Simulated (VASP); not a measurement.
# BP2 in VASP: a series of runs

The runs below take BP2 through single point, with PBE.

Everything below comes from runs of VASP 6.6.1. Logs are shortened: lines on timing, memory, paths and dates and some standing lists are left out, and cuts for length are marked.

## Step 1: The cell of the first run

The cell holds a sheet with vacuum, 3 atoms: a = 2.976 Å, b = 2.976 Å, c = 29.054 Å, α = 90.00°, β = 90.00°, γ = 120.00°.

The cell was built by a generator and needn't be a form met in nature.

## Step 2: Single point, PBE (species swapped into a sheet of the CoS2 type)

The input, INCAR:

```
PREC = Accurate
ENCUT = 520
EDIFF = 1E-7
ISMEAR = 0
SIGMA = 0.1
LREAL = F
LASPH = T
NELM = 100
ALGO = Normal
ISIF = 2
LWAVE = F
LCHARG = T
LDIPOL = T
IDIPOL = 3
DIPOL = 0.5 0.5 0.276
GGA = PE
LELF = T
LVHAR = T
LVACPOTAV = T
NBANDS = 14
```

The input, KPOINTS:

```
regular mesh
0
Gamma
  18 18 1
```

The input, POSCAR:

```
BP2
1.0
    2.9756425603     -0.0000000029      0.0000000000
   -1.4878212776      2.5769820512      0.0000000000
    0.0000000000      0.0000000000     29.0535305079
B P
1 2
Direct
    0.0000000000      0.0000000000      0.2757240856
    0.6666666667      0.3333333333      0.3162847576
    0.3333333333      0.6666666667      0.2351634136
```

Potentials or basis: VASP PAW PBE potentials, release 64 (B, P).

The run is started by

```sh
$ cat potpaw_PBE.64/B/POTCAR potpaw_PBE.64/P/POTCAR > POTCAR
$ mpirun -np 1 vasp_std > vasp.out
```

OUTCAR:

```text
PREC = Accurate
   ENCUT = 520
   EDIFF = 1E-7
   ISMEAR = 0
   LREAL = F
   LASPH = T
   NELM = 100
   ISIF = 2
   GGA = PE

 ion  position               nearest neighbor table
   1  0.000  0.000  0.276-   3 2.08   2 2.08   3 2.08   2 2.08   3 2.08   2 2.08
   2  0.667  0.333  0.316-   1 2.08   1 2.08   1 2.08   3 2.92   3 2.92   3 2.92
   3  0.333  0.667  0.235-   1 2.08   1 2.08   1 2.08   2 2.92   2 2.92   2 2.92

  LATTYP: Found a hexagonal cell.
 ALAT       =     2.9756425603
 C/A-ratio  =     9.7637837607

  Lattice vectors:

 A1 = (   2.9756425603,  -0.0000000029,   0.0000000000)
 A2 = (  -1.4878212776,   2.5769820512,   0.0000000000)
 A3 = (   0.0000000000,   0.0000000000,  29.0535305079)

Analysis of symmetry for initial positions (statically):
=====================================================================
 Subroutine PRICEL returns:
 Original cell was already a primitive cell.

 Routine SETGRP: Setting up the symmetry group for a
 hexagonal supercell.

 Subroutine GETGRP returns: Found 12 space group operations
 (whereof  6 operations were pure point group operations)
 out of a pool of 24 trial point group operations.

The static configuration has the point symmetry C_3v.
 The point group associated with its full space group is D_3d.

Analysis of symmetry for dynamics (positions and initial velocities):
=====================================================================
 Subroutine PRICEL returns:
 Original cell was already a primitive cell.

 Routine SETGRP: Setting up the symmetry group for a
 hexagonal supercell.

 Subroutine GETGRP returns: Found 12 space group operations
 (whereof  6 operations were pure point group operations)
 out of a pool of 24 trial point group operations.

The dynamic configuration has the point symmetry C_3v.
 The point group associated with its full space group is D_3d.

 Subroutine INISYM returns: Found 12 space group operations
 (whereof  6 operations are pure point group operations),
 and found     1 'primitive' translations

----------------------------------------------------------------------------------------

                                     Primitive cell

  volume of cell :     222.7876

  direct lattice vectors                    reciprocal lattice vectors
     2.975642560 -0.000000003  0.000000000     0.336061869  0.194025410  0.000000000
    -1.487821278  2.576982051  0.000000000     0.000000000  0.388050821  0.000000000
     0.000000000  0.000000000 29.053530508     0.000000000  0.000000000  0.034419225

  length of vectors
     2.975642560  2.975642560 29.053530508     0.388050821  0.388050821  0.034419225

  position of ions in fractional coordinates (direct lattice)
     0.000000000  0.000000000  0.275724086
     0.666666667  0.333333333  0.316284758
     0.333333333  0.666666667  0.235163414

  ion indices of the primitive-cell ions
   primitive index   ion index
                 1           1
                 2           2
                 3           3

----------------------------------------------------------------------------------------

 KPOINTS: regular mesh

Automatic generation of k-mesh.
 Grid dimensions read from file:
 generate k-points for:   18   18    1

 Generating k-lattice:

  Cartesian coordinates                     Fractional coordinates (reciprocal lattice)
     0.018670104  0.010779189  0.000000000     0.055555556 -0.000000000  0.000000000
     0.000000000  0.021558379  0.000000000     0.000000000  0.055555556  0.000000000
     0.000000000  0.000000000  0.034419225     0.000000000  0.000000000  1.000000000

  Length of vectors
     0.021558379  0.021558379  0.034419225

  Shift w.r.t. Gamma in fractional coordinates (k-lattice)
     0.000000000  0.000000000  0.000000000

 Subroutine IBZKPT returns following result:
 ===========================================

 Found     37 irreducible k-points:

 Following reciprocal coordinates:
            Coordinates               Weight
  0.000000  0.000000  0.000000      1.000000
  0.055556  0.000000  0.000000      6.000000
  0.111111  0.000000  0.000000      6.000000
  0.166667  0.000000  0.000000      6.000000
  0.222222  0.000000  0.000000      6.000000
  0.277778  0.000000  0.000000      6.000000
[... 16 lines left out ...]
  0.333333  0.111111  0.000000     12.000000
  0.388889  0.111111  0.000000     12.000000
 [... further k-points ...]
   k-points           NKPTS =     37   k-points in BZ     NKDIM =     37   number of bands    NBANDS=     14
   number of dos      NEDOS =    301   number of ions     NIONS =      3
   total plane-waves  NPLWV = 124416
   dimension x,y,z NGX =    24 NGY =   24 NGZ =  216
   dimension x,y,z NGXF=    48 NGYF=   48 NGZF=  432
   ions per type =               1   2
   NGX,Y,Z   is equivalent  to a cutoff of  13.41, 13.41, 12.36 a.u.
   NGXF,Y,Z  is equivalent  to a cutoff of  26.82, 26.82, 24.72 a.u.
 SYSTEM =  unknown system
   PREC   = accura    normal or accurate (medium, high low for compatibility)
   ISTART =      0    job   : 0-new  1-cont  2-samecut
   ICHARG =      2    charge: 1-file 2-atom 10-const
   ISPIN  =      1    spin polarized calculation?
   LNONCOLLINEAR =      F non collinear calculations
   LSORBIT =      F    spin-orbit coupling
   LASPH  =      T    aspherical Exc in radial PAW
   ENCUT  =  520.0 eV  38.22 Ry    6.18 a.u.   5.53  5.53 54.02*2*pi/ulx,y,z
   NELM   =    100;   NELMIN=  2; NELMDL= -5     # of ELM steps
   EDIFF  = 0.1E-06   stopping-criterion for ELM
   LREAL  =      F    real-space projection
   EDIFFG = 0.1E-05   stopping-criterion for IOM
   NSW    =      0    number of steps for IOM
   IBRION =     -1    ionic relax: 0-MD 1-quasi-New 2-CG
   NFREE  =      0    steps in history (QN), initial steepest desc. (CG)
   ISIF   =      2    stress and relaxation
   ISYM   =      2    0-nonsym 1-usesym 2-fastsym
   POTIM  = 0.5000    time-step for ionic-motion
   TEBEG  =    0.0;   TEEND  =   0.0 temperature during run
   PSTRESS=    0.0 pullay stress
   NELECT =      13.0000    total number of electrons
   NUPDOWN=      -1.0000    fix difference up-down
   EMIN   =  10.00;   EMAX   =-10.00  energy-range for DOS
   EFERMI =   0.00;   METHOD = LEGACY
   ISMEAR =     0;   SIGMA  =   0.10  broadening in eV -4-tet -1-fermi 0-gaus
   EFERMI_NEDOS =   21; number of points for ismear=-14 and -15
   IALGO  =     38    algorithm
   IMIX   =      4    mixing-type and parameters
     AMIX     =   0.40;   BMIX     =  1.00
     AMIX_MAG =   1.60;   BMIX_MAG =  1.00
  volume/ion in A,a.u.               =      74.26       501.15
  Fermi-wavevector in a.u.,A,eV,Ry     =   0.634978  1.199935  5.485835  0.403198
  Thomas-Fermi vector in A             =   1.699156
   LORBIT       =      0    0 simple, 1 ext, 2 COOP (PROOUT), +10 PAW based schemes
   GGA     = PE    functional components
   LHFCALC =     F    Hartree Fock is set to
   AEXX    =    0.0000 exact exchange contribution
   IVDW    =     0    specifies the selected vdW correction
   LEPSILON=     F    determine dielectric tensor
   LRPA    =     F    only Hartree local field effects (RPA)
 non-spin polarized calculation
 Gauss-broadening in eV      SIGMA  =   0.10
  energy-cutoff  :      520.00
  volume of cell :      222.79
 maximum number of plane-waves:      6109
 NGX is ok and might be reduce to    24
   NGX = 11   NGY = 11   NGZ =109

 dipolmoment           0.000000      0.000000     -0.000001 electrons x Angstroem

 number of electron      13.0000002 magnetization

 dipolmoment           0.000000      0.000000      0.000000 electrons x Angstroem

 Free energy of the ion-electron system (eV)
  ---------------------------------------------------
  ext. energy  EPLUGINS =         0.00000000
  ---------------------------------------------------
  free energy    TOTEN  =       -15.47319414 eV

  energy without entropy =      -15.45881702  energy(sigma->0) =      -15.46600558

 E-fermi :  -2.6795     XC(G=0):  -2.4086

 val. band max:       -2.6888399506   @ k =   0.2778   0.1111   0.0000
 cond. band min:      -2.6701263386   @ k =   0.2222   0.0556   0.0000
 fundamental gap:      0.0187136119
 Fermi energy:        -2.6794667707

 k-point     1 :       0.0000    0.0000    0.0000
  band No.  band energies     occupation
      1     -18.8484      2.00000
      2     -14.9644      2.00000
      3      -8.4298      2.00000
      4      -4.0346      2.00000
      5      -2.4928      0.00830
      6      -2.4928      0.00830
      7      -0.2597      0.00000
      8      -0.2597      0.00000
      9       1.5016      0.00000
     10       1.9605      0.00000
     11       2.3611      0.00000
     12       2.7735      0.00000
     13       3.0838      0.00000
     14       3.4729      0.00000

 k-point     2 :       0.0556    0.0000    0.0000
  band No.  band energies     occupation
      1     -18.7876      2.00000
      2     -14.9038      2.00000
      3      -8.3755      2.00000
      4      -3.9930      2.00000
      5      -2.9819      1.99998
      6      -2.7494      1.67750
      7      -0.4962      0.00000
      8      -0.0747      0.00000
      9       1.5693      0.00000
     10       2.0207      0.00000
     11       2.4309      0.00000
     12       2.8381      0.00000
     13       3.1498      0.00000
     14       3.1968      0.00000
[... 343 lines left out ...]
      1     -15.7650      2.00000
      2     -12.5334      2.00000
      3     -10.3918      2.00000
      4      -7.8075      2.00000
      5      -6.5501      2.00000
      6      -5.4513      2.00000
      7      -2.7548      1.71330
      8      -1.6167      0.00000
      9       0.3110      0.00000
     10       2.2405      0.00000
     11       3.2058      0.00000
     12       4.5648      0.00000
     13       5.0477      0.00000
     14       5.7116      0.00000

 k-point    24 :       0.3889    0.1111    0.0000
  band No.  band energies     occupation
      1     -14.9414      2.00000
      2     -12.9535      2.00000
      3     -10.3075      2.00000
      4      -8.5978      2.00000
      5      -6.8605      2.00000
      6      -5.1376      2.00000
      7      -2.7428      1.62940
      8      -1.9931      0.00000
      9       0.1995      0.00000
     10       2.1691      0.00000
     11       2.9013      0.00000
     12       4.4037      0.00000
     13       5.7226      0.00000
     14       6.1002      0.00000

 [... further k-points ...]

------------------------ aborting loop because EDIFF is reached ----------------------------------------

 vacuum level on the upper side and lower side of the slab       (xc-potential included)        -0.093        -0.094

  FORCE on cell =-STRESS in cart. coord.  units (eV):
  Direction    XX          YY          ZZ          XY          YZ          ZX
  --------------------------------------------------------------------------------------
  -------------------------------------------------------------------------------------
  Total       -0.0632947     -0.0632947     -0.0821328     -0.0000000     -0.0000000     -0.0000000
  in kB       -0.4551840     -0.4551840     -0.5906581     -0.0000000     -0.0000000     -0.0000000
  external PRESSURE =      -0.5003420 kB  Pullay stress =       0.0000000 kB

 VOLUME and BASIS-vectors are now :
 -----------------------------------------------------------------------------
  energy-cutoff  :      520.00
  volume of cell :      222.79
      direct lattice vectors                 reciprocal lattice vectors
     2.975642560 -0.000000003  0.000000000     0.336061869  0.194025410  0.000000000
    -1.487821278  2.576982051  0.000000000     0.000000000  0.388050821  0.000000000
     0.000000000  0.000000000 29.053530508     0.000000000  0.000000000  0.034419225

 POSITION                                       TOTAL-FORCE (eV/Angst)
 -----------------------------------------------------------------------------------
      0.00000      0.00000      8.01076         0.000000     -0.000000     -0.000000
      1.48782      0.85899      9.18919         0.000000      0.000000     -0.029084
      0.00000      1.71799      6.83233        -0.000000      0.000000      0.029084
 -----------------------------------------------------------------------------------
    total drift:                                0.000000     -0.000000      0.000007

  FREE ENERGIE OF THE ION-ELECTRON SYSTEM (eV)
  ---------------------------------------------------
  free  energy   TOTEN  =       -15.4731941420 eV

  energy  without entropy=      -15.4588170199  energy(sigma->0) =      -15.46600558

 vacuum level on the upper side and lower side of the slab         2.287         2.287
```

Run time: 1.9 min. Hardware: 1 thread of Intel Xeon 6975P-C (Granite Rapids), shared host; peak memory 0.4 GiB.

Results:

```
Free energy                     : -15.4732 eV
Largest force                   : 0.029 eV/Å
Band gap on the k mesh          : none (metal or under the smearing width)
Work function of the upper face : 4.97 eV
Work function of the lower face : 4.97 eV
```

Forces in eV/Å, atoms in the order of the input:
```
B    0.000  0.000  0.000
P    0.000  0.000 -0.029
P    0.000  0.000  0.029
```

Levels at points of the mesh, in eV from the Fermi level:
| k point | band 2 | band 3 | band 4 | band 5 | band 6 | band 7 | band 8 | band 9 | band 10 | band 11 |
| --- | --- | --- | --- | --- | --- | --- | --- | --- | --- | --- |
| (0.00, 0.00, 0.00) | -12.28 | -5.75 | -1.36 | 0.19 | 0.19 | 2.42 | 2.42 | 4.18 | 4.64 | 5.04 |
| (0.50, 0.00, 0.00) | -11.01 | -7.13 | -6.73 | -3.16 | -2.24 | -0.10 | 1.59 | 1.81 | 4.00 | 5.38 |

(Part 1 of 2 ends here.)
